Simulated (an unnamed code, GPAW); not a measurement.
# Ballistic transport through benzoquinonedithiol between two Pt chains, from relaxation to T(E), part 2 of 4

How well does benzoquinonedithiol between two Pt chains conduct once its atoms have relaxed, and how much do cheaper levels lose?

GPAW 26.7.0 and the unnamed code; unnamed-code plane waves; relaxation of the junction with the lead ends held; PAW set soft_1 (the session's first sound run).

So far. Step 2 (Relaxation): The relaxation lowered the energy of the cell by 2.01 eV.

### 3. Plane waves, PBE

A plane-wave run comes first: its basis does not favour the atoms, so it serves as the reference for the orbital bases.

This step: unnamed-code plane waves; Landauer transmission by layers, zero bias; PAW set soft_1 (unnamed code).

The input, input.yaml:

```yaml
crystal:
  lattice:
    - [11.8306257858, 0.0, 0.0]
    - [0.0, 9.0, 0.0]
    - [0.0, 0.0, 45.3400066722]
  atoms:
    - { symbol: Pt, position: [0.5, 0.5, 0.0264666922] }
    - { symbol: Pt, position: [0.5, 0.5, 0.0794000765] }
    - { symbol: Pt, position: [0.5, 0.5, 0.1323334609] }
    - { symbol: Pt, position: [0.5, 0.5, 0.1852668453] }
    - { symbol: Pt, position: [0.5, 0.5, 0.2382002296] }
    - { symbol: Pt, position: [0.5, 0.5, 0.291133614] }
    - { symbol: Pt, position: [0.4247609143, 0.4956061193, 0.3404414709] }
    - { symbol: Pt, position: [0.490863607, 0.4998939738, 0.3913071478] }
    - { symbol: S, position: [0.3983150605, 0.4984396242, 0.4334365934] }
    - { symbol: H, position: [0.6437483731, 0.5006368419, 0.4591222726] }
    - { symbol: C, position: [0.4651349741, 0.4987020385, 0.4683795314] }
    - { symbol: C, position: [0.5770209665, 0.4996901857, 0.4757265057] }
    - { symbol: C, position: [0.3798601914, 0.4977574742, 0.4935628066] }
    - { symbol: O, position: [0.2777214528, 0.4971652934, 0.4889109327] }
    - { symbol: O, position: [0.7219105631, 0.5005303319, 0.511082623] }
    - { symbol: C, position: [0.6197724365, 0.4996185459, 0.5064287745] }
    - { symbol: C, position: [0.4226121798, 0.4976344734, 0.5242681438] }
    - { symbol: C, position: [0.5344932114, 0.4984547825, 0.531619471] }
    - { symbol: H, position: [0.3558318981, 0.4968409453, 0.5408586837] }
    - { symbol: S, position: [0.6013190779, 0.4980397815, 0.566559255] }
    - { symbol: Pt, position: [0.5088306202, 0.5013818533, 0.6086932737] }
    - { symbol: Pt, position: [0.5748591563, 0.4919468536, 0.6595381201] }
    - { symbol: Pt, position: [0.5, 0.5, 0.708866386] }
    - { symbol: Pt, position: [0.5, 0.5, 0.7617997704] }
    - { symbol: Pt, position: [0.5, 0.5, 0.8147331547] }
    - { symbol: Pt, position: [0.5, 0.5, 0.8676665391] }
    - { symbol: Pt, position: [0.5, 0.5, 0.9205999235] }
    - { symbol: Pt, position: [0.5, 0.5, 0.9735333078] }
kpoints:
  mp_grid: { grid: [1, 1, 2] }
hamiltonian:
  xc: pbe
  pseudopotentials: { kind: paw, paw: { folder: soft_1 } }
scf:
  occupations: { method: fermi_dirac, width: 0.1 }
output:
  transmission:
    leads: [[0, 1]]
    e_range: [-2, 2]
    de: 0.025
    kmesh: [1, 1]
    reduced_basis: true
  write_potential: true
  write_density: true
  volumetric_format: npy
  elf: true
```

Started as:

```sh
> dft run input.yaml --threads 4 --pin off --max-ram 8192MiB --backend cpu --events-out ev --progress --plain --runs-dir out
```

Numbers of over 12 decimals in the logs are rounded to 6 here.

Log:

```text
[...]
Crystal: 28 atoms, lattice volume = 4827.606 Å³
Basis set: ecut = 420 eV, 94295 PW (Γ)
Bands: 203, of which v1, the nominal top of the filled ones, is band 169 counted from 1 (168 counted from 0)
Symmetry: 1 space group operations
[...]
k-points: 2
[...]
SCF iter   1: F=—  HF=-204842.846746 eV  |F-HF|=—  |Δ(HF+E_count)|=         —  Δρ=3.24e-2  dr2=1.08e2  ethr=3.10e-3  ⟨swp⟩=7.5  Hψ=1847  notcnv=0  defer=8
[...]
SCF iter  16: F=-204827.223091 eV  HF=-204827.223091 eV  |F-HF|=8.18e-8  |Δ(HF+E_count)|=   1.52e-6  Δρ=6.35e-7  dr2=4.22e-8  ethr=2.96e-11  ⟨swp⟩=18.5  Hψ=1533  notcnv=0
SCF 1 converged in 16 iterations: F = -204827.223091 eV  dr2 = 4.22e-8
[...]
transmission: 8 of 77 steps passed
transmission: 16 of 77 steps passed
[...]
transmission: 77 of 77 steps passed
WARN: The output density's exchange-correlation potential varies sharply where the density is thin. Do not read a vacuum level from v_tot or v_xc, or from such a field of the output density. On a cell that repeats whose density bears no net charge and no dipole along the vacuum's axis use v_es (v_loc + v_h of the components); under efield.dipole_correction with no amplitude use v_es + v_field, which holds any externa [...]
SCF converged after 16 iterations
Free energy (F): -204827.223091 eV
[...]
Internal energy: -204826.040866 eV  (E = F + TS)
E sigma→0 (E₀):  -204826.631978 eV
Entropy (-TS):   -1.182225 eV (-42.222 meV/atom)
Fermi energy:    -4.368961 eV
[...]
--- Band table (eV) ---
  k-point 0: bands = [... 165 lower, -4.6327, -4.4666, -4.4151, -4.3851, -4.3767, -4.3565, -4.2296, -4.1499, ... 30 higher]
  k-point 1: bands = [... 165 lower, -4.6092, -4.5021, -4.4521, -4.4118, -4.3631, -4.2846, -4.2324, -4.1682, ... 30 higher]
--- Transmission ---
  basis      : 929 plane waves across, 77 finite elements along
  points     : 1, standing for a mesh of 1 x 1
  filling    : by the input's occupations and mesh, since the crystals that have channels conduct as metals do. If one of these is a semiconductor, that mesh has misplaced its level
  energies   : 161 from -2.000000 to 2.000000 eV about the Fermi level, 0.025000 eV apart; the leads are filled to 0.000000 eV, and channels, transmission and decay are at 0.000000 eV
  crystal 0  : Pt1, at the sites [0, 1], period 2.4000 Å, over 28.80 Å; its Hamiltonian steps by up to 6.6 meV
    offset         : up to 0.0000 Å between an atom of the period and one for which it stands
    filled         : 6.4 meV under the level at which it is neutral
    channels       : 4.000000e0 a spin
    conductance    : 2.9107e14 S/m² at 300 K; may be off by some 0.0 % by where its bands' edges are placed, 0.0 % from the distance to neutral
  junction   : crystal 0 to crystal 0, 0.70 to 43.64 Å
    transmission   : 9.843438e-1 a spin
    conductance    : 6.5916e13 S/m² at 300 K (6.5925e13 on every other energy)
    error estimate : 0.0 % from the energy spacing and 0.0 % from band edges of the leads and from resonances (wavevectors taken as independent; lower de), 3.8 % from the steps of its leads' Hamiltonians or their offsets (lay more layers), 1.1 % from the distance to neutral
    resistance     : 1.1735e-2 Ω µm² beyond half of each lead's own
```

Wall time 1.7 h (4 threads of Arm Neoverse V2, shared host); peak memory 6.7 GiB; 5.7 h of CPU time.

In the SCF lines HF is the Harris–Foulkes energy and dr2 the Hartree energy of the density residual, in eV; the loop may stop once dr2 is under the threshold and the program's other checks hold. Hψ counts applications of the Hamiltonian.

This step gave:

```
free energy                                             : -204827.2231 eV
lead level                                              : 0 eV from the Fermi level
transmission at the Fermi level (one spin)              : 0.9843
open channels of the lead at the Fermi level (one spin) : 4
step of the potential along the lead                    : 6.6 meV
offset of the lead                                      : 0 Å
filling of the lead less its bulk value, in size        : 6.4 meV
conductance                                             : 0.9058 G₀
```

One spin. Transmission, zone mean against energy, zero at the Fermi level:

energy (eV), transmission, zone mean and a bar:
```
   -2.000       0.23 ######
   -1.900       0.31 ########
   -1.800       0.35 ##########
   -1.700       0.35 #########
   -1.600       0.31 ########
   -1.500       0.33 #########
   -1.400       0.48 #############
   -1.300       0.61 ################
   -1.200       0.94 ##########################
   -1.175       0.97 ##########################
   -1.125       0.97 ##########################
   -1.100       0.94 #########################
   -1.000       1.03 ############################
   -0.900       0.60 ################
   -0.800       0.61 #################
   -0.700       0.82 ######################
   -0.600       1.11 ##############################
   -0.500       0.84 #######################
   -0.400       0.66 ##################
   -0.300       0.79 #####################
   -0.200       0.46 #############
   -0.100       0.76 #####################
    0.000       0.98 ###########################
    0.100       0.36 ##########
    0.200       0.02 #
    0.300       0.00 
    0.400       0.00 
    0.500       0.00 
    0.600       0.00 
    0.700       0.00 
    0.800       0.00 
    0.900       0.00 
    1.000       0.00 
    1.100       0.00 
    1.200       0.00 
    1.300       0.00 
    1.400       0.00 
    1.500       0.00 
    1.600       0.00 
    1.700       0.00 
    1.800       0.00 
    1.900       0.00 
    2.000       0.00
```

One spin. The open channels, zone mean by energy, zero at the Fermi level:

```tsv
energy (eV)	open channels, zone mean
-2.000	3
-1.800	3
-1.600	3
-1.400	6
-1.200	6
-1.000	6
-0.800	6
-0.600	6
-0.400	4
-0.200	4
0.000	4
0.200	4
0.400	3
0.600	3
0.800	1
1.000	1
1.200	1
1.400	1
1.600	1
1.800	1
2.000	1
```

Crystal 0, spin -, k parallel (0, 0); distinct values, listed up to 1.5 1/Å. Im kz of the slowest decaying states against energy, zero at the Fermi level:

```tsv
energy (eV)	decay 1 (Å⁻¹)	decay 2 (Å⁻¹)	decay 3 (Å⁻¹)	decay 4 (Å⁻¹)
-2.0000	0.387	0.616	0.617	1.37
-1.7500	0.239	0.474	0.474	1.35
-1.5000	0.230	0.230	1.33	1.35
-1.2500	1.30	1.33	1.36	1.45
-1.0000	1.28	1.31	1.34	1.43
-0.7500	1.25	1.28	1.31	1.40
-0.5000	1.23	1.26	1.29	1.38
-0.2500	0.305	0.305	1.20	1.23
0.0000	0.467	1.17	1.20	1.24
0.2500	0.570	1.15	1.18	1.21
0.5000	0.196	0.646	1.12	1.15
0.7500	0.292	0.707	1.09	1.12
1.0000	0.114	0.115	0.359	0.756
1.2500	0.163	0.164	0.411	0.798
1.5000	0.193	0.194	0.453	0.834
1.7500	0.212	0.213	0.489	0.864
2.0000	0.223	0.224	0.519	0.891
```

Crystal 0, spin -, k parallel (0, 0). Table of Re kz of states that move upwards by energy, zero at the Fermi level:

```tsv
energy (eV)	channel 1 (Å⁻¹)	channel 2 (Å⁻¹)	channel 3 (Å⁻¹)	channel 4 (Å⁻¹)	channel 5 (Å⁻¹)	channel 6 (Å⁻¹)
-2.000	-0.641	-0.641	0.727	-	-	-
-1.800	-0.602	-0.601	0.747	-	-	-
-1.600	-0.563	-0.562	0.768	-	-	-
-1.400	-0.525	-0.524	0.146	0.147	0.277	0.790
-1.200	-0.488	-0.487	0.393	0.429	0.429	0.814
-1.000	-0.451	-0.451	0.482	0.609	0.609	0.839
-0.800	-0.415	-0.414	0.558	0.774	0.774	0.868
-0.600	-0.378	-0.377	0.622	0.902	0.954	0.954
-0.400	-0.341	-0.340	0.678	0.943	-	-
-0.200	-0.303	-0.302	0.725	0.996	-	-
0.000	-0.264	-0.263	0.765	1.06	-	-
0.200	-0.222	-0.221	0.798	1.17	-	-
0.400	-0.176	-0.175	0.827	-	-	-
0.600	-0.120	-0.119	0.852	-	-	-
0.800	0.874	-	-	-	-	-
1.000	0.895	-	-	-	-	-
1.200	0.914	-	-	-	-	-
1.400	0.933	-	-	-	-	-
1.600	0.950	-	-	-	-	-
1.800	0.968	-	-	-	-	-
2.000	0.985	-	-	-	-	-
```

The electrostatic potential energy of an electron (with the applied field's), less the Fermi level, planar mean oscillates, so the rows of the table below give means over windows of 2.41 Å about each position, cut where the curve ends. Its first 14 maxima inside the range that stand out by 2 % of the span (Å: eV): 2.4: 5.82, 4.8: 5.81, 7.2: 5.81, 9.6: 5.79, 12.0: 5.77, 14.3: 5.64, 16.6: 5.64, 18.7: 5.44, 20.4: 5.32, 24.9: 5.32, 26.6: 5.44, 28.8: 5.64, 31.0: 5.64, 33.3: 5.77. Its first 14 minima: 1.1: 4.38, 3.5: 4.37, 6.0: 4.37, 8.4: 4.35, 10.8: 4.34, 13.2: 4.31, 15.4: 4.28, 17.7: 4.26, 19.7: 4.82, 22.7: 4.08, 25.6: 4.82, 27.6: 4.26, 29.9: 4.28, 32.2: 4.31.

The electrostatic potential energy of an electron (with the applied field's), less the Fermi level, planar mean by z; means over each step:

```tsv
z (Å)	electrostatic potential energy of an electron (with the applied field's), less the Fermi level, planar mean (eV)
1.21	5.10
3.62	5.09
6.03	5.09
8.44	5.08
10.85	5.07
13.26	5.02
15.67	4.98
18.08	4.87
20.48	4.86
22.90	4.24
25.30	5.02
27.72	4.94
30.12	4.98
32.54	5.04
34.95	5.07
37.36	5.08
39.77	5.09
42.17	5.09
44.59	4.90
```

The valence density, planar mean oscillates, so the rows of the table below give means over windows of 2.41 Å about each position, cut where the curve ends. Its first 14 maxima inside the range that stand out by 2 % of the span (Å: e/Å³): 1.1: 0.149, 3.5: 0.149, 6.0: 0.149, 8.4: 0.149, 10.8: 0.150, 13.2: 0.150, 15.4: 0.150, 17.7: 0.151, 19.6: 0.0356, 22.2: 0.118, 23.1: 0.118, 25.8: 0.0356, 27.6: 0.151, 29.9: 0.150. Its first 14 minima: 2.4: 0.0171, 4.8: 0.0171, 7.2: 0.0172, 9.6: 0.0172, 12.0: 0.0172, 14.3: 0.0205, 16.6: 0.0182, 18.8: 0.0267, 20.4: 0.0318, 22.7: 0.102, 24.9: 0.0318, 26.5: 0.0267, 28.8: 0.0183, 31.0: 0.0205.

The valence density, planar mean by z; means over each step:

```tsv
z (Å)	valence density, planar mean (e/Å³)
1.21	0.0702
3.62	0.0702
6.03	0.0703
8.44	0.0702
10.85	0.0702
13.26	0.0710
15.67	0.0714
18.08	0.0740
20.48	0.0469
22.90	0.103
25.30	0.0381
27.72	0.0721
30.12	0.0719
32.54	0.0706
34.95	0.0703
37.36	0.0703
39.77	0.0703
42.17	0.0703
44.59	0.0861
```

Electrostatic potential energy in the ca plane at fractional y = 0.492, with atoms of Pt and S and H and C and O within 0.2 Å of it. With pseudopotentials it is smooth inside the atoms' cores, unlike the true potential.

Ten even steps from '0' (-63 eV) to '9' (3 eV), each cell a mean:
```
99999999999999999999999999999999999999999999
99999999999999999999999999999999999999999999
99999999999999999999999999999999999999999999
99999999999999999999999999999999999999999999
99999999999999999999999999999999999999999999
99999999999999999999999999965799999999999999
99999999999999999999999999732489999999999999
99999999999999999999878999733699988789999999
99999999999999999999845677301689853337999999
88999999999988999999984115412677733326877888
12589999998643479999985115877411563357510157
00168877887200048999974468888411588887200027
00267301377200037767740048887446899998510148
45785000058633476322563355574004899999866689
99987200268998885232488850035335699999999999
99998766789999998544789862258885489999999999
99999999999999999999999842379999899999999999
99999999999999999999999842389999999999999999
99999999999999999999999987899999999999999999
99999999999999999999999999999999999999999999
99999999999999999999999999999999999999999999
99999999999999999999999999999999999999999999
99999999999999999999999999999999999999999999
99999999999999999999999999999999999999999999
```
Columns run along c (16.0 Å, from fractional 0.29 to 0.64 of the cell; values clipped at the 3rd and 97th percentile), rows up along a (11.8 Å). Atoms in or near the plane, at fractional coordinates: Pt at (0.29, 0.50), Pt at (0.34, 0.42), Pt at (0.39, 0.49), S at (0.43, 0.40), H at (0.46, 0.64), C at (0.47, 0.47), C at (0.48, 0.58), C at (0.49, 0.38), O at (0.49, 0.28), O at (0.51, 0.72), C at (0.51, 0.62), C at (0.52, 0.42), C at (0.53, 0.53), H at (0.54, 0.36) and more.

ELF in the ca plane at fractional y = 0.492, with atoms of Pt and S and H and C and O within 0.2 Å of it. It is the smooth field of the valence electrons, not physical close to the nuclei.

Ten even steps from '0' (0.00 × 1e-1) to '9' (9.98 × 1e-1), each cell a mean:
```
00000000000000000000000000000000000000000000
00000000000000000000000000000000000000000000
00000000000000000000000000000000000000000000
00000000000000000000000000000001222211000000
00000000000000000000000000000013677664100000
00000000000000000000000000110004888887200343
00000000000000000000000001786201685687115886
11100011110000000011100003999831367763048998
22211123221000000122211002899975642441157667
33322234321111111123321000378636963786574016
55432345532233331135532110025534655762687567
55533455542333342255553343236886201553465565
55433455543355543355553676674135313578621122
44323344433456542344534742687578668514641001
33222233322355542233335621464466148758996100
22111122111234421122114788861136654359999300
10000000001122221000003799830476574116998300
00000000000111110000001576301787687300365100
00000000000000000000000121002678887510000000
00000000000000000000000000000245554310000000
00000000000000000000000000000001111000000000
00000000000000000000000000000000000000000000
00000000000000000000000000000000000000000000
00000000000000000000000000000000000000000000
```
Columns run along c (16.0 Å, from fractional 0.24 to 0.59 of the cell), rows up along a (11.8 Å). Atoms in or near the plane, at fractional coordinates: Pt at (0.24, 0.50), Pt at (0.29, 0.50), Pt at (0.34, 0.42), Pt at (0.39, 0.49), S at (0.43, 0.40), H at (0.46, 0.64), C at (0.47, 0.47), C at (0.48, 0.58), C at (0.49, 0.38), O at (0.49, 0.28), O at (0.51, 0.72), C at (0.51, 0.62), C at (0.52, 0.42), C at (0.53, 0.53) and more.

Valence density in the ca plane at fractional y = 0.492, with atoms of Pt and S and H and C and O within 0.2 Å of it. It is the smooth field of the valence electrons, not physical close to the nuclei.

Ten steps, logarithmic in the rise over the least value, from '0' (0 e/Å³) to '9' (11 e/Å³), each cell a mean:
```
00000000000000000000000000000000000000000000
00000000000000000000000000000000000000000000
00000000000000000000000000000000000000000000
00000000000000000000000000000000000000000000
00000000000000000000000000001232100000000000
00000000000000000000000000013676310000000000
00000000000000000000000000025898521111100000
00000000000000000000001332224776411234321000
00110000000000000000002565445665323455542111
12332100000001222100002456666665544543444444
36786321111124676421001356654445665554545788
58998533443336999742222456542235665433346999
57998546887546999744444566543345654211125898
34665458999644676545445555655556653200012455
11222247898522233344445434566655665310000111
00000123554211111134554212466543455310000000
00000001111000000012332114688531122100000000
00000000000000000000000014788621000000000000
00000000000000000000000002455310000000000000
00000000000000000000000000111100000000000000
00000000000000000000000000000000000000000000
00000000000000000000000000000000000000000000
00000000000000000000000000000000000000000000
00000000000000000000000000000000000000000000
```
Columns run along c (16.0 Å, from fractional 0.27 to 0.62 of the cell), rows up along a (11.8 Å). Atoms in or near the plane, at fractional coordinates: Pt at (0.29, 0.50), Pt at (0.34, 0.42), Pt at (0.39, 0.49), S at (0.43, 0.40), H at (0.46, 0.64), C at (0.47, 0.47), C at (0.48, 0.58), C at (0.49, 0.38), O at (0.49, 0.28), O at (0.51, 0.72), C at (0.51, 0.62), C at (0.52, 0.42), C at (0.53, 0.53), H at (0.54, 0.36) and more.

T at the Fermi level is 0.984 of 4 open channels a spin, without spin-orbit coupling, which is large for these atoms.

[end of part 2 of 4]

[Logs are printed without paths, hosts, clocks, repeated set-up lines and the standing remarks that a program may print on its own settings, such as how far it seeks lower states.]

[Hosts, paths, dates, database ids (printed as entryN), source tags and the programs' standing remarks are cut or masked in the printed files.]
